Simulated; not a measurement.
Input

```yaml
crystal:
  lattice:
    - [0.0, 2.5461215815, 2.5461215815]
    - [2.5461215815, 0.0, 2.5461215815]
    - [2.5461215815, 2.5461215815, 0.0]
  atoms:
    - { symbol: "Y", position: [0.0, 0.0, 0.0] }
hamiltonian:
  xc: r2scan
  pseudopotentials:
    kind: paw
    paw:
      "Y": "pseudopotentials/Y.paw"
basis:
  ecutwfc: 500
  fft_grid_basis: typed
kpoints:
  mp_grid: { grid: [11, 11, 11], shift: [0, 0, 0] }
magnetization:
  spin_polarized: false
scf:
  occupations: { method: fermi_dirac, width: 0.1 }
relax:
  max_steps: 60
  f_tol: 0.01
  cell: {}
```

Output

```
Engine: dft, x86_64-unknown-linux-gnu
Pseudopotentials: kind: paw
Pseudopotential: Y, paw, valence charge 11, recommended cutoff 500 eV (meta_gga) 
Functional definition: r2SCAN
  parameter k0 = 0.174
  parameter k1 = 0.065
  parameter a1 = 4.9479
  exchange = r2scan_x(k0 = k0, k1 = k1, a1 = a1)
  correlation = r2scan_c
Crystal: 1 atoms, lattice volume = 33.012 Å³
Basis set: ecut = 500 eV, 869 PW (Γ), exchange–correlation on 108×108×108 points (64 copies of the dense FFT grid, shifted against one another)
Bands: 10, of which v1, the nominal top of the filled ones, is band 6 counted from 1 (5 counted from 0)
Symmetry: 48 space group operations
Space group: Fm-3m (ITA 225), of the structure as read, at distance tolerance 3.2e-5 Å
k-points: 56 of 1331
Non-local potential: Y, projectors of the file, l = 0: 3, l = 1: 2, l = 2: 2, l = 3: 1
PAW form: soft (Blöchl's): semilocal exchange-correlation on the pseudo side does not see the compensation charge
PAW frozen core: Y, regenerated for the run's functional (the file was generated under x = pbe(κ = 0.804, μ = 0.2195149727645171), c = pbe(β = 0.06672455060314922))
PAW one-centre angular grid: Y, 590 points (default); XC on 160 Gauss nodes
Initial density: superposition of atomic densities (neutral atoms: chi_scale 0, normalization atom), corrected by the library's trained network
Initial wavefunctions: pseudopotential atomic-orbital guess
Functional: x = r2scan, c = r2scan; τ floored in thin density (d = 2e-4 eV/Å³)
SCF iter   1: F=—  HF=-3859.662077 eV  |F-HF|=—  |Δ(HF+E_count)|=         —  Δρ=4.39e-3  dr2=3.80e-3  dr2_τ=1.48e-3  ethr=1.77e-3  ⟨swp⟩=5.0  Hψ=3229  notcnv=0
SCF iter   2: F=—  HF=-3859.685731 eV  |F-HF|=—  |Δ(HF+E_count)|=   2.37e-2  Δρ=2.74e-3  dr2=1.57e-3  dr2_τ=6.73e-5  ethr=3.45e-5  ⟨swp⟩=2.0  Hψ=1512  notcnv=0
SCF iter   3: F=—  HF=-3859.686505 eV  |F-HF|=—  |Δ(HF+E_count)|=   7.74e-4  Δρ=2.54e-4  dr2=2.40e-5  dr2_τ=6.09e-6  ethr=1.42e-5  ⟨swp⟩=2.1  Hψ=801  notcnv=0
SCF iter   4: F=—  HF=-3859.686571 eV  |F-HF|=—  |Δ(HF+E_count)|=   6.60e-5  Δρ=1.06e-4  dr2=2.92e-6  dr2_τ=1.50e-7  ethr=2.18e-7  ⟨swp⟩=2.0  Hψ=873  notcnv=0
SCF iter   5: F=—  HF=-3859.686575 eV  |F-HF|=—  |Δ(HF+E_count)|=   4.32e-6  Δρ=2.57e-5  dr2=1.14e-7  dr2_τ=6.29e-9  ethr=2.65e-8  ⟨swp⟩=2.0  Hψ=843  notcnv=0
SCF iter   6: F=-3859.686575 eV  HF=-3859.686575 eV  |F-HF|=8.85e-9  |Δ(HF+E_count)|=   2.99e-7  Δρ=5.71e-6  dr2=7.66e-9  dr2_τ=1.97e-10  ethr=9.09e-10  ⟨swp⟩=4.0  Hψ=1515  notcnv=0
SCF 1 converged in 6 iterations: F = -3859.686575 eV  dr2 = 7.66e-9
relax step   1: F+E_penalty+E_count = -3859.68657517 eV  Δ(F+E_penalty+E_count) = +0.000e0 eV  max|allowed force component| = 0.000e0 eV/Å  Δτ_max = 0.0000 Å  P = +0.390 GPa  Ω = 33.012 Å³  (6 SCF iters, dr2 threshold 1.00e-7 eV, accepted)
Crystal: 1 atoms, lattice volume = 33.314 Å³
Initial density: handed on by an earlier stage of this run
Initial wavefunctions: those handed on with the density
iter 1 solved again at ethr=1.71e-7 eV; its pass at ethr=3.10e-3 eV (dr2=1.88e-5 eV) is discarded
SCF iter   1: F=—  HF=-3859.685636 eV  |F-HF|=—  |Δ(HF+E_count)|=         —  Δρ=2.59e-4  dr2=1.46e-5  dr2_τ=5.31e-4  ethr=1.71e-7  ⟨swp⟩=2.0  Hψ=3864  notcnv=0
SCF iter   2: F=—  HF=-3859.686948 eV  |F-HF|=—  |Δ(HF+E_count)|=   1.31e-3  Δρ=7.25e-5  dr2=1.46e-6  dr2_τ=9.57e-7  ethr=1.33e-7  ⟨swp⟩=2.1  Hψ=908  notcnv=0
SCF iter   3: F=—  HF=-3859.686949 eV  |F-HF|=—  |Δ(HF+E_count)|=   9.48e-7  Δρ=4.06e-5  dr2=3.83e-7  dr2_τ=3.15e-8  ethr=1.33e-8  ⟨swp⟩=2.2  Hψ=710  notcnv=0
SCF iter   4: F=-3859.686950 eV  HF=-3859.686950 eV  |F-HF|=1.74e-9  |Δ(HF+E_count)|=   3.78e-7  Δρ=3.38e-6  dr2=2.89e-9  dr2_τ=1.71e-9  ethr=9.09e-10  ⟨swp⟩=2.3  Hψ=2050  notcnv=0
SCF 2 converged in 4 iterations: F = -3859.686950 eV  dr2 = 2.89e-9
relax step   2: F+E_penalty+E_count = -3859.68694958 eV  Δ(F+E_penalty+E_count) = -3.744e-4 eV  max|allowed force component| = 0.000e0 eV/Å  Δτ_max = 0.0000 Å  P = +0.047 GPa  Ω = 33.314 Å³  energy of the carried Pulay correction = -3.535e-5 eV  (4 SCF iters, dr2 threshold 1.00e-7 eV, accepted)
Initial wavefunctions: pseudopotential atomic-orbital guess (no wavefunctions were taken with the density)
iter 1 solved again at ethr=9.05e-8 eV; its pass at ethr=3.10e-3 eV (dr2=9.96e-6 eV) is discarded
SCF iter   1: F=—  HF=-3859.686989 eV  |F-HF|=—  |Δ(HF+E_count)|=         —  Δρ=1.41e-5  dr2=9.11e-9  dr2_τ=5.45e-8  ethr=9.05e-8  ⟨swp⟩=3.0  Hψ=4929  notcnv=0
SCF iter   2: F=—  HF=-3859.686989 eV  |F-HF|=—  |Δ(HF+E_count)|=   6.74e-7  Δρ=7.33e-6  dr2=2.31e-9  dr2_τ=2.33e-9  ethr=8.28e-11  ⟨swp⟩=2.0  Hψ=880  notcnv=0
SCF iter   3: F=—  HF=-3859.686989 eV  |F-HF|=—  |Δ(HF+E_count)|=   3.59e-9  Δρ=5.45e-7  dr2=2.57e-11  dr2_τ=4.31e-11  ethr=2.10e-11  ⟨swp⟩=3.0  Hψ=898  notcnv=0
SCF iter   4: F=-3859.686989 eV  HF=-3859.686989 eV  |F-HF|=2.73e-12  |Δ(HF+E_count)|=  4.91e-11  Δρ=7.65e-8  dr2=1.10e-12  dr2_τ=2.39e-13  ethr=1.00e-12  ⟨swp⟩=5.3  Hψ=1879  notcnv=0
SCF 3 converged in 4 iterations: F = -3859.686989 eV  dr2 = 1.10e-12
relax step   3: F+E_penalty+E_count = -3859.68698855 eV  Δ(F+E_penalty+E_count) = -3.897e-5 eV  max|allowed force component| = 0.000e0 eV/Å  Δτ_max = 0.0000 Å  P = +0.048 GPa  Ω = 33.314 Å³  stress off target by 4.77e-2 GPa  SCF on the basis re-selected at this cell (its energy is not comparable with the rows above)  (4 SCF iters)
basis re-selected at this cell: Δ(F+E_penalty+E_count) = -3.897e-5 eV, ΔP = +0.001 GPa vs the last step (what re-selecting the basis moved, of the pressure what is left beyond the Pulay correction that the steps carried, after the strain that the cell walked since its last selection, with what the two solves' SCF thresholds leave and, on support functions, any second-order correction that the steps lacked; it is no measure of the basis error at this ecutwfc). This SCF's stress stands 4.77e-2 GPa from its target on what of the cell is left free (relax.cell.stress_tol is 5.00e-2 GPa) and its largest allowed force component is 0.00e0 eV/Å (relax.f_tol is 1.00e-2 eV/Å): within both
SCF converged after 4 iterations
Free energy (F): -3859.686989 eV
Harris-Foulkes:  -3859.686989 eV  (|F-HF|=2.73e-12)
Internal energy: -3859.631889 eV  (E = F + TS)
E sigma→0 (E₀):  -3859.659439 eV
Entropy (-TS):   -0.055100 eV (-55.100 meV/atom)
Fermi energy:    9.268923 eV
--- Per-component energies (eV) ---
  E_band       = -131.658547
  E_kinetic    = 303.834025
  E_local      = -617.828741  (includes V_loc(G=0)·N_el)
  E_nonlocal   = 49.914683
  E_hartree    = 195.442190
  E_xc         = -167.189659
  E_vxc        = -220.983713  (∫ρ·V_xc dr)
  E_paw        = -2841.654434  (= ΣΔE_a)
  E_vpaw       = -49.613427  (= ΣTr[D̂ρ^β])
  E_aug_tail   = 0.000003  (compensation charges beyond the density's cutoff)
  E_vtau       = 12.134244  (kinetic-family band-sum trace: ∫τ·v_τ [+ j·A + Jᵃ·Aᵃ] dr)
  E_ewald      = -781.996004
  E_core_change = -0.153953  (= ΣΔE_core)
  E_smearing   = -0.055100  (= −TS)
  E_closure    = 0.000000  (closes the sum)
  Σ components = -3859.686989   (vs F -3859.686989, Δ=0.00e0)
--- Forces (eV/Å), atoms counted from 1 ---
  atom   1  Y     -0.00000000     0.00000000    -0.00000000
  max |Σ_I F_I| component: 8.01e-32 eV/Å
--- Stress (GPa, compression-positive) ---
        0.047748      -0.000000      -0.000000
       -0.000000       0.047748      -0.000000
       -0.000000      -0.000000       0.047748
  P = ⅓ Tr σ = 0.0477 GPa (0.477 kbar)
--- Relaxed structure (2 steps of the walk, 2 accepted, 1 SCFs on fresh bases) ---
  F+E_penalty+E_count = -3859.68698855 eV   max|allowed force component| = 0.000e0 eV/Å   (the final SCF, on the basis selected at the relaxed cell)
  cell:  # Å, volume = 33.3140 Å³
    - [-4.299220152755654e-35, 2.553870787780047, 2.553870787780047]
    - [2.553870787780047, -6.369215041119488e-35, 2.553870787780047]
    - [2.553870787780047, 2.553870787780047, -4.299220152755654e-35]
  atoms:
    - { symbol: Y, position: [0.0, 0.0, 0.0] }
```

Launched by

```sh
dft run input.yaml --threads 1 --pin off --max-ram 3584MiB --backend cpu --events-out ev --progress --plain --runs-dir out
```

On 1 thread of Intel(R) Xeon(R) Platinum 8259CL CPU @ 2.50GHz (Skylake/Cascade Lake) (shared host) this took about 12 s of wall time and 12 s of CPU time.
